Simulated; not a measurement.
2 distorted cells of Hg, built from a rock-salt lattice with a pair of atoms on one site. Full-potential LAPW; functional PBE; scalar-relativistic, point nuclei. k-points 2×2×2 (shift 0.5, 0.5, 0.5 mesh steps), Fermi–Dirac smearing of 0.15 eV. The mesh is coarse, so the numbers hold for this sampling and aren't converged over the zone. In metals such a mesh can move stress, forces and moments by their own size. On this fcc-type cell the shift lowers the mesh's symmetry. No spin polarisation.

Problem. Rank the cells by free energy an atom on this mesh, lowest first.
A.
61.94 Å³ an atom
```
CELL_PARAMETERS angstrom
-4.38011 0.08311 4.58340
0.32467 4.59366 4.99118
-4.36979 4.17556 0.09343
ATOMIC_POSITIONS crystal
Hg 0.74040 0.56564 0.74690
Hg 0.05407 0.01479 0.19016
Hg 0.36071 0.19284 0.44888
```
B.
64.64 Å³ an atom
```
CELL_PARAMETERS angstrom
-4.41851 -0.12015 4.27792
0.16309 4.74932 4.32087
-4.51901 4.80687 -0.22064
ATOMIC_POSITIONS crystal
Hg 0.64099 0.11289 0.56690
Hg 0.10716 0.58483 0.04387
Hg 0.25722 0.73464 0.19769
```

Solution. A (lowest), B (+0.51 eV an atom).

From the lowest up, pressure and r.m.s. force: 0.1 GPa, 0.12 eV/Å; 4.0 GPa, 5.62 eV/Å.
